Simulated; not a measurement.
# InSe, relaxed

Wanted: the geometry at rest of InSe (a borrowed structure type, volume estimated), relaxing the atoms in a fixed cell, and its electronic structure there.

All numbers below are computed with an electronic-structure code (DFT, r2SCAN, no spin polarisation, plane waves, PAW).

### Step 1. The cell

Cell: a = 4.265 Å, b = 4.243 Å, c = 4.266 Å, α = 59.98°, β = 59.78°, γ = 60.35°. First neighbours, in Å: In1: 6 Se at 2.93 to 3.07; Se2: 6 In at 2.93 to 3.07.

Coordinates:

```
In Se
1.0
    -0.00673    3.03312    2.99864
     3.00890    0.00033    2.99157
     3.00818    3.02533    0.00106
In Se
1 1
Direct
  0.98366 0.01299 0.98321
  0.49509 0.52334 0.48597
```

The first density is read from a saved solution for the starting cell.

### Step 2. The walk to rest

input.yaml reads:

```yaml
crystal:
  lattice:
    - [-0.00673191, 3.0331223, 2.99863977]
    - [3.00889963, 0.000334, 2.99157386]
    - [3.00817664, 3.02533341, 0.00105699]
  atoms:
    - { symbol: In, position: [0.983656, 0.012986, 0.983208] }
    - { symbol: Se, position: [0.495087, 0.523345, 0.485969] }
kpoints:
  mp_grid: { grid: [5, 5, 5], shift: [0.0, 0.0, 0.0] }
magnetization:
  spin_polarized: false
scf:
  occupations: { method: fermi_dirac, width: 0.011 }
  lower_state_search: "off"
hamiltonian:
  pseudopotentials: { kind: paw }
  xc: r2scan
basis:
  ecutwfc: 500
  fft_grid_basis: typed
relax:
  max_steps: 60
  f_tol: 0.03
output:
  forces: true
  stress: true
  eigenvalues: true
  bader: true
  populations: true
  elf: true
  write_potential: true
  volumetric_format: npy
  dos:
    e_range: [-12, 8]
    de: 0.05
    projected: { site_lists: { In: [In], Se: [Se] } }
  write_density: true
checkpoint:
  read: saved_state
```

Started as:

```console
dft run input.yaml --threads 2 --pin off --max-ram 3584MiB --backend cpu --events-out ev --progress --plain --runs-dir out
```

Standard output:

```text
Warning: output.stress: scf.convergence.dr2_threshold = 1e-7 eV (the SCF's general default) is looser than the 2e-10 eV advised for a printed stress (1e-10 eV for each atom of the cell: 2). What an SCF threshold leaves in a stress goes as its square root, and in the free energy as the threshold itself, and one threshold admits the most on a small cell: of the crystals measured, under no hybrid functional and no lock of the moments, on runs that ended without the residual-converged pass, on stresses that held no estimate of that error, the worst erred by over 100 MPa in a component at 1e-7 eV an atom and by under 5 at 1e-10. Every solve of this run answers to scf.convergence.dr2_threshold, and the tensor of one is reported: a single SCF on the reported geometry and on this run's grids (its basis.xc_grid and basis.ecutrho_ratio typed), with scf.convergence.dr2_threshold at 2e-10 eV or tighter, prints it and tightens no other solve. Else set scf.convergence.dr2_threshold to 2e-10 eV or tighter. The threshold is an SCF's pass mark: one that does not reach it within its budget of iterations ends unconverged, or closes short of it on a stop that the run arms, and scf.convergence.dr2_threshold's page says what that costs each kind of run
Warning: RAYON_NUM_THREADS=2 ignored (pool sized by the plan → 2); use --threads N
Engine: dft, aarch64-unknown-linux-gnu
Pseudopotentials: kind: paw
Pseudopotential: In, paw, valence charge 13, recommended cutoff 500 eV (meta_gga), In.paw
Pseudopotential: Se, paw, valence charge 16, recommended cutoff 500 eV (meta_gga), Se.paw
Functional definition: r2SCAN
  parameter k0 = 0.174
  parameter k1 = 0.065
  parameter a1 = 4.9479
  exchange = r2scan_x(k0 = k0, k1 = k1, a1 = a1)
  correlation = r2scan_c
Crystal: 2 atoms, lattice volume = 54.640 Å³
Basis set: ecut = 500 eV, 1395 PW (Γ), exchange–correlation on 128×128×128 points (64 copies of the dense FFT grid, shifted against one another)
Bands: 19, of which v1, the nominal top of the filled ones, is band 15 counted from 1 (14 counted from 0)
Symmetry: 1 space group operations
Space group: P1 (ITA 1), of the structure as read, at distance tolerance 3.8e-5 Å
k-points: 63 of 125 (time reversal used)
Non-local potential: In, projectors of the file, l = 0: 2, l = 1: 2, l = 2: 2, l = 3: 2
Non-local potential: Se, projectors of the file, l = 0: 2, l = 1: 2, l = 2: 3, l = 3: 1
PAW form: soft (Blöchl's): semilocal exchange-correlation on the pseudo side does not see the compensation charge
PAW frozen core: In, regenerated for the run's functional (the file was generated under x = pbe(κ = 0.804, μ = 0.2195149727645171), c = pbe(β = 0.06672455060314922))
PAW frozen core: Se, regenerated for the run's functional (the file was generated under x = pbe(κ = 0.804, μ = 0.2195149727645171), c = pbe(β = 0.06672455060314922))
PAW one-centre angular grid: In, 590 points (default); XC on 289 of its mesh's 2783 points in the sphere
PAW one-centre angular grid: Se, 590 points (default); XC on 160 Gauss nodes
Initial density: read from a saved state, or passed on in memory by an earlier SCF of this step, an earlier step, the calling program or the single point that the run made first
Initial wavefunctions: pseudopotential atomic-orbital guess
Functional: x = r2scan, c = r2scan; τ floored in thin density (d = 2e-4 eV/Å³)
iter 1 solved again at ethr=4.96e-7 eV; its pass at ethr=3.10e-3 eV (dr2=1.44e-4 eV) is discarded
SCF iter   1: F=-11090.909907 eV  HF=-11090.909207 eV  |F-HF|=7.00e-4  |Δ(HF+E_count)|=         —  Δρ=5.48e-4  dr2=1.32e-4  dr2_τ=6.86e-5  ethr=4.96e-7  ⟨swp⟩=2.8  Hψ=9058  notcnv=0
preconditioner: auto → LDOS  [insulator: Δε(μ)=0.030 eV  Ē_g=15.457 eV  σ=0.011 eV  W_gap=0.59  n_scr=14 (ndim 8)  ℏωp=21.9 eV  f_vac=0.026  D(μ)=2.04/eV (n_scr^D=14)  ε∞_Penn≈3.0  β→1.0]
SCF iter   2: F=-11090.909956 eV  HF=-11090.909951 eV  |F-HF|=5.14e-6  |Δ(HF+E_count)|=   7.44e-4  Δρ=1.78e-4  dr2=1.27e-5  dr2_τ=7.96e-7  ethr=4.55e-7  ⟨swp⟩=2.0  Hψ=2331  notcnv=0
SCF iter   3: F=-11090.909959 eV  HF=-11090.909961 eV  |F-HF|=1.37e-6  |Δ(HF+E_count)|=   9.92e-6  Δρ=7.93e-5  dr2=3.47e-6  dr2_τ=2.71e-7  ethr=4.39e-8  ⟨swp⟩=2.0  Hψ=1842  notcnv=0
SCF iter   4: F=-11090.909960 eV  HF=-11090.909961 eV  |F-HF|=3.74e-7  |Δ(HF+E_count)|=   9.17e-8  Δρ=2.81e-5  dr2=7.10e-7  dr2_τ=4.09e-8  ethr=1.20e-8  ⟨swp⟩=2.0  Hψ=1778  notcnv=0
SCF iter   5: F=-11090.909960 eV  HF=-11090.909961 eV  |F-HF|=1.02e-7  |Δ(HF+E_count)|=   7.14e-8  Δρ=1.20e-5  dr2=1.50e-7  dr2_τ=1.32e-9  ethr=2.45e-9  ⟨swp⟩=2.6  Hψ=1700  notcnv=0
SCF iter   6: F=-11090.909961 eV  HF=-11090.909961 eV  |F-HF|=1.60e-8  |Δ(HF+E_count)|=   2.59e-8  Δρ=7.11e-6  dr2=2.95e-8  dr2_τ=4.09e-10  ethr=3.45e-10  ⟨swp⟩=8.0  Hψ=6727  notcnv=0
SCF 1 converged in 6 iterations: F = -11090.909961 eV  dr2 = 2.95e-8
relax step   1: F+E_penalty+E_count = -11090.90996052 eV  Δ(F+E_penalty+E_count) = +0.000e0 eV  max|allowed force component| = 6.117e-2 eV/Å  Δτ_max = 0.0000 Å  (6 SCF iters, accepted)
Initial density: handed on by an earlier stage of this run
Initial wavefunctions: those handed on with the density
iter 1 solved again at ethr=2.09e-6 eV; its pass at ethr=3.10e-3 eV (dr2=6.06e-4 eV) is discarded
SCF iter   1: F=-11090.910507 eV  HF=-11090.908198 eV  |F-HF|=2.31e-3  |Δ(HF+E_count)|=         —  Δρ=1.05e-3  dr2=5.90e-4  dr2_τ=2.99e-3  ethr=2.09e-6  ⟨swp⟩=2.1  Hψ=5120  notcnv=0  defer=22
preconditioner: auto → LDOS  [insulator: Δε(μ)=0.030 eV  Ē_g=15.458 eV  σ=0.011 eV  W_gap=0.58  n_scr=14 (ndim 8)  ℏωp=21.9 eV  f_vac=0.024  D(μ)=1.98/eV (n_scr^D=14)  ε∞_Penn≈3.0  β→1.0]
SCF iter   2: F=-11090.910834 eV  HF=-11090.911436 eV  |F-HF|=6.02e-4  |Δ(HF+E_count)|=   3.24e-3  Δρ=1.04e-3  dr2=8.47e-4  dr2_τ=4.12e-5  ethr=2.03e-6  ⟨swp⟩=3.1  Hψ=2601  notcnv=0  defer=22
SCF iter   3: F=-11090.911133 eV  HF=-11090.911157 eV  |F-HF|=2.36e-5  |Δ(HF+E_count)|=   2.79e-4  Δρ=3.03e-4  dr2=7.93e-5  dr2_τ=1.52e-7  ethr=2.03e-6  ⟨swp⟩=2.0  Hψ=2286  notcnv=0  defer=22
SCF iter   4: F=-11090.911153 eV  HF=-11090.911152 eV  |F-HF|=9.15e-7  |Δ(HF+E_count)|=   4.30e-6  Δρ=5.57e-5  dr2=1.04e-6  dr2_τ=1.79e-7  ethr=2.74e-7  ⟨swp⟩=2.0  Hψ=1773  notcnv=0  defer=22
SCF iter   5: F=-11090.911153 eV  HF=-11090.911154 eV  |F-HF|=1.08e-7  |Δ(HF+E_count)|=   1.16e-6  Δρ=2.93e-5  dr2=6.21e-7  dr2_τ=7.92e-9  ethr=3.60e-9  ⟨swp⟩=2.0  Hψ=1780  notcnv=0  defer=22
SCF iter   6: F=-11090.911154 eV  HF=-11090.911154 eV  |F-HF|=4.96e-9  |Δ(HF+E_count)|=   8.43e-8  Δρ=6.03e-6  dr2=1.72e-8  dr2_τ=4.21e-10  ethr=3.45e-10  ⟨swp⟩=8.4  Hψ=7527  notcnv=0
SCF 2 converged in 6 iterations: F = -11090.911154 eV  dr2 = 1.72e-8
relax step   2: F+E_penalty+E_count = -11090.91115368 eV  Δ(F+E_penalty+E_count) = -1.193e-3 eV  max|allowed force component| = 4.178e-2 eV/Å  Δτ_max = 0.0107 Å  (6 SCF iters, accepted)
SCF iter   1: F=-11090.907251 eV  HF=-11090.888815 eV  |F-HF|=1.84e-2  |Δ(HF+E_count)|=         —  Δρ=3.07e-3  dr2=4.96e-3  dr2_τ=2.44e-2  ethr=1.65e-4  ⟨swp⟩=4.6  Hψ=3939  notcnv=0  defer=22
preconditioner: auto → LDOS  [insulator: Δε(μ)=0.028 eV  Ē_g=15.456 eV  σ=0.011 eV  W_gap=0.55  n_scr=14 (ndim 8)  ℏωp=21.9 eV  f_vac=0.024  D(μ)=1.98/eV (n_scr^D=14)  ε∞_Penn≈3.0  β→1.0]
SCF iter   2: F=-11090.909779 eV  HF=-11090.914937 eV  |F-HF|=5.16e-3  |Δ(HF+E_count)|=   2.61e-2  Δρ=3.05e-3  dr2=7.17e-3  dr2_τ=3.64e-4  ethr=1.71e-5  ⟨swp⟩=3.0  Hψ=3063  notcnv=0  defer=22
SCF iter   3: F=-11090.912338 eV  HF=-11090.912550 eV  |F-HF|=2.11e-4  |Δ(HF+E_count)|=   2.39e-3  Δρ=8.79e-4  dr2=6.68e-4  dr2_τ=1.17e-6  ethr=1.71e-5  ⟨swp⟩=3.0  Hψ=2420  notcnv=0  defer=22
SCF iter   4: F=-11090.912517 eV  HF=-11090.912511 eV  |F-HF|=6.53e-6  |Δ(HF+E_count)|=   3.87e-5  Δρ=1.59e-4  dr2=9.83e-6  dr2_τ=1.13e-6  ethr=2.30e-6  ⟨swp⟩=2.0  Hψ=2288  notcnv=0  defer=22
SCF iter   5: F=-11090.912518 eV  HF=-11090.912519 eV  |F-HF|=1.00e-6  |Δ(HF+E_count)|=   8.11e-6  Δρ=8.34e-5  dr2=5.10e-6  dr2_τ=7.03e-8  ethr=3.39e-8  ⟨swp⟩=2.4  Hψ=1852  notcnv=0  defer=22
SCF iter   6: F=-11090.912520 eV  HF=-11090.912519 eV  |F-HF|=7.27e-8  |Δ(HF+E_count)|=   5.47e-7  Δρ=1.66e-5  dr2=1.14e-7  dr2_τ=3.39e-9  ethr=1.76e-8  ⟨swp⟩=2.0  Hψ=1774  notcnv=0  defer=22
SCF iter   7: F=-11090.912520 eV  HF=-11090.912520 eV  |F-HF|=1.89e-9  |Δ(HF+E_count)|=   1.09e-7  Δρ=2.61e-6  dr2=3.81e-9  dr2_τ=1.90e-10  ethr=3.45e-10  ⟨swp⟩=10.9  Hψ=7985  notcnv=0
SCF 3 converged in 7 iterations: F = -11090.912520 eV  dr2 = 3.81e-9
relax step   3: F+E_penalty+E_count = -11090.91251959 eV  Δ(F+E_penalty+E_count) = -1.366e-3 eV  max|allowed force component| = 1.907e-3 eV/Å  Δτ_max = 0.0304 Å  (7 SCF iters, accepted)
iter 1 solved again at ethr=1.31e-11 eV; its pass at ethr=3.10e-3 eV (dr2=3.81e-9 eV) is discarded
SCF iter   1: F=-11090.912520 eV  HF=-11090.912520 eV  |F-HF|=1.89e-9  |Δ(HF+E_count)|=         —  Δρ=2.61e-6  dr2=3.81e-9  dr2_τ=1.90e-10  ethr=1.31e-11  ⟨swp⟩=1.7  Hψ=6064  notcnv=0
preconditioner: auto → LDOS  [insulator: Δε(μ)=0.028 eV  Ē_g=15.456 eV  σ=0.011 eV  W_gap=0.55  n_scr=14 (ndim 8)  ℏωp=21.9 eV  f_vac=0.024  D(μ)=1.97/eV (n_scr^D=14)  ε∞_Penn≈3.0  β→1.0]
SCF iter   2: F=-11090.912520 eV  HF=-11090.912520 eV  |F-HF|=3.09e-10  |Δ(HF+E_count)|=   3.71e-9  Δρ=1.58e-6  dr2=1.14e-9  dr2_τ=3.61e-11  ethr=1.31e-11  ⟨swp⟩=7.0  Hψ=5922  notcnv=0
SCF 4 converged in 2 iterations: F = -11090.912520 eV  dr2 = 1.14e-9
SCF converged after 2 iterations
Free energy (F): -11090.912520 eV
Harris-Foulkes:  -11090.912520 eV  (|F-HF|=3.09e-10)
Internal energy: -11090.911685 eV  (E = F + TS)
E sigma→0 (E₀):  -11090.912102 eV
Entropy (-TS):   -0.000835 eV (-0.418 meV/atom)
Fermi energy:    8.202064 eV
--- Per-component energies (eV) ---
  E_band       = -448.400925
  E_kinetic    = 358.008809
  E_local      = -3610.100289  (includes V_loc(G=0)·N_el)
  E_nonlocal   = -227.470806
  E_hartree    = 1666.584496
  E_xc         = -298.574017
  E_vxc        = -211.217679  (∫ρ·V_xc dr)
  E_paw        = -6107.763855  (= ΣΔE_a)
  E_vpaw       = -103.256329  (= ΣTr[D̂ρ^β])
  E_aug_tail   = -0.000200  (compensation charges beyond the density's cutoff)
  E_vtau       = 12.467693  (kinetic-family band-sum trace: ∫τ·v_τ [+ j·A + Jᵃ·Aᵃ] dr)
  E_ewald      = -2870.796598
  E_core_change = -0.799224  (= ΣΔE_core)
  E_smearing   = -0.000835  (= −TS)
  E_closure    = 0.000000  (closes the sum)
  Σ components = -11090.912520   (vs F -11090.912520, Δ=0.00e0)
--- Forces (eV/Å), atoms counted from 1 ---
  atom   1  In     0.00065582     0.00193254     0.00181186
  atom   2  Se    -0.00065334    -0.00191184    -0.00180053
  max |Σ_I F_I| component: 2.07e-5 eV/Å
--- Stress (GPa, compression-positive) ---
       -3.508148       0.026307       0.032456
        0.026307      -1.935167      -0.058249
        0.032456      -0.058249      -4.792485
  P = ⅓ Tr σ = -3.4119 GPa (-34.119 kbar)
--- Band table (eV; the first three rows and the last of 63) ---
  k-point 0: bands = ["-40.3674", "-40.3633", "-40.3483", "-40.3361", "-40.3358", "-6.8789", "-6.8752", "-6.8741", "-6.8731", "-6.8718", "-5.8766", "5.3957", "6.1527", "6.2134", "6.2752", "14.7670", "14.8853", "15.0140", "15.2271"]
  k-point 1: bands = ["-40.3674", "-40.3632", "-40.3483", "-40.3360", "-40.3358", "-6.8898", "-6.8867", "-6.8732", "-6.8626", "-6.8606", "-5.6461", "3.4114", "6.2528", "6.2809", "8.0867", "12.6313", "13.0193", "13.1221", "15.5545"]
  k-point 2: bands = ["-40.3674", "-40.3632", "-40.3483", "-40.3360", "-40.3357", "-6.9089", "-6.9068", "-6.8738", "-6.8435", "-6.8404", "-5.2050", "1.7902", "6.3885", "6.4023", "9.4184", "10.9417", "11.5161", "11.5799", "16.8978"]
  k-point 62: bands = ["-40.3674", "-40.3632", "-40.3483", "-40.3360", "-40.3358", "-7.0044", "-6.8989", "-6.8660", "-6.8520", "-6.8388", "-4.8936", "1.9560", "4.8525", "6.0619", "8.6786", "11.2211", "12.1589", "13.7638", "17.0110"]
--- Relaxed structure (3 steps of the walk, 3 accepted, 0 SCFs on fresh bases) ---
  F+E_penalty+E_count = -11090.91251959 eV   max|allowed force component| = 1.907e-3 eV/Å
  atoms:
    - { symbol: In, position: [0.9883898991819013, 0.018797688834140625, 0.9837928070372581] }
    - { symbol: Se, position: [0.4903531008180982, 0.5175333111658593, 0.4853841929627417] }
--- Löwdin populations: 2 sites ---
  site symbol       q [e]
     0     In     12.7303
     1     Se     16.2331
  spilling = 0.001263 (of n_electrons = 29.000000)
--- Bader charges: 2 sites ---
  site symbol  charge [e]  shift [e]
     0     In      0.8772     0.0000
     1     Se     -0.8772     0.0000
  estimated error of the sums over rays = 3.9e-4 e
```

Wall time 43 s (2 threads of Arm Neoverse V2, shared host); peak memory 0.57 GiB.

Step by step:

| step | energy from step 1 (eV/cell) | largest force component (eV/Å) |
| --- | --- | --- |
| 1 | 0.0000 | 0.0612 |
| 2 | -0.0012 | 0.0418 |
| 3 | -0.0026 | 0.0019 |

Step 1 is the start.

The largest move, 0.04 Å, is shared by several atoms, In1 among them.

### Step 3. States by energy

Counts of states in windows (eV from the Fermi level; tetrahedra), total and projected:

| from | to | total | In s | In p | Se p |
| --- | --- | --- | --- | --- | --- |
| -4.5 | -4.0 | 0.24 | 0.02 | 0.07 | 0.14 |
| -4.0 | -3.5 | 0.44 | 0.01 | 0.12 | 0.30 |
| -3.5 | -3.0 | 0.94 | 0.04 | 0.20 | 0.69 |
| -3.0 | -2.5 | 1.07 | 0.02 | 0.17 | 0.86 |
| -2.5 | -2.0 | 1.02 | 0.02 | 0.10 | 0.88 |
| -2.0 | -1.5 | 0.42 | 0.04 | 0.03 | 0.35 |
| -1.5 | -1.0 | 0.12 | 0.06 | 0.02 | 0.04 |
| -1.0 | -0.5 | 0.21 | 0.09 | 0.03 | 0.08 |
| -0.5 | 0.0 | 0.39 | 0.16 | 0.06 | 0.15 |
| 0.0 | 0.5 | 0.74 | 0.30 | 0.13 | 0.27 |
| 0.5 | 1.0 | 0.39 | 0.13 | 0.09 | 0.13 |
| 1.0 | 1.5 | 0.06 | 0.02 | 0.02 | 0.02 |
| 1.5 | 2.0 | 0.00 | 0.00 | 0.00 | 0.00 |
| 2.0 | 2.5 | 0.00 | 0.00 | 0.00 | 0.00 |
| 2.5 | 3.0 | 0.24 | 0.04 | 0.12 | 0.04 |
| 3.0 | 3.5 | 0.81 | 0.05 | 0.50 | 0.12 |

### Step 4. Atomic charges

By element, from the tables in the log (a charge is positive for electrons lost): Löwdin charges also hold the electrons that the projection spills.

| element | atoms | Bader charge (e) | Bader volume (Å³) | Löwdin charge (e) |
| --- | --- | --- | --- | --- |
| In | 1 | +0.88 | 22.9 | +0.27 |
| Se | 1 | -0.88 | 31.8 | -0.23 |

### Step 5. Fields in real space

Maps in the plane spanned by b and c at height 0.988 along a (axes of the input's cell), one cell: b runs left to right (13 points from zero), c bottom to top (13 points), 60° apart. These are the smooth PAW fields, not the true ones near the nuclei.

Valence density. Values in e/Å³, 13 rows by 13 columns:
```
 8.88 10.00  5.00  1.25  0.29  0.11  0.06  0.05  0.06  0.09  0.21  0.78  3.58
 2.88  4.74  3.61  1.32  0.36  0.14  0.08  0.06  0.05  0.07  0.11  0.26  0.89
 0.56  1.13  1.25  0.72  0.30  0.14  0.08  0.06  0.06  0.06  0.07  0.12  0.24
 0.16  0.26  0.34  0.29  0.19  0.12  0.08  0.06  0.06  0.06  0.06  0.07  0.10
 0.08  0.10  0.13  0.13  0.11  0.08  0.06  0.06  0.06  0.06  0.06  0.06  0.06
 0.05  0.06  0.07  0.08  0.08  0.06  0.05  0.05  0.05  0.06  0.06  0.05  0.05
 0.05  0.05  0.06  0.06  0.06  0.06  0.05  0.05  0.05  0.06  0.07  0.06  0.06
 0.07  0.06  0.05  0.06  0.06  0.06  0.06  0.06  0.07  0.08  0.10  0.10  0.09
 0.14  0.09  0.07  0.06  0.06  0.06  0.06  0.07  0.09  0.12  0.18  0.22  0.19
 0.43  0.22  0.12  0.08  0.06  0.06  0.06  0.07  0.10  0.18  0.37  0.63  0.68
 2.21  0.85  0.28  0.12  0.07  0.06  0.06  0.07  0.10  0.22  0.62  1.81  2.91
 7.68  3.89  1.00  0.26  0.11  0.06  0.05  0.06  0.09  0.19  0.66  2.83  6.87
12.70  9.33  3.18  0.63  0.18  0.08  0.05  0.05  0.07  0.14  0.41  2.07  7.39
```

ELF. Ten even steps from '0' (0.00) to '9' (0.29):
```
0029763125794
6249874323679
9999775444467
6777764456545
4566643356533
2245432234432
1134432123442
3235653234555
6544665456777
8765555567899
7976433467985
0397632257960
0059742136870
```

Atoms within 0.2 Å of the plane, in fractions of b and c: In at (0.02, 0.98).

Along short contacts, where the density is least:

| contact | length (Å) | minimum at (fraction) | density (e/Å³) | ELF |
| --- | --- | --- | --- | --- |
| In1–Se2 | 2.993 | 0.47 | 0.217 | 0.34 |

### Step 6. Summary of results

```
                                                 quantity                 value
                                                    moves                     2
                                            energy gained          1.3 meV/atom
                                             largest move          0.04 Å (In1)
                     space group (0.01 Å), before / after               P1 / Cm
                          pressure left in the fixed cell              -3.4 GPa
                                                character                 metal
density of states, mean within 0.25 eV of the Fermi level   1.3 per eV per cell
                                            Bader charges  In +0.88, Se -0.88 e
```

**Reading.** In the fixed cell the largest move of an atom is 0.04 Å; the energy fell by 1.3 meV per atom. The fixed cell still holds a mean pressure of -3.4 GPa, so it would shrink if let free. Within 0.01 Å the space group went from P1 to Cm. It is a metal; within 0.25 eV of the Fermi level the density of states averages 1.3 per eV per cell, mostly In s (41 %), Se p (37 %) and In p (17 %). By Bader's partition In gives up most (+0.88 e) and Se takes most (-0.88 e).

Limits of this run: an odd count of electrons without spin polarisation forces a partly filled band; the k mesh is coarse for a cell without a gap; the SCF threshold is loose for a stress.
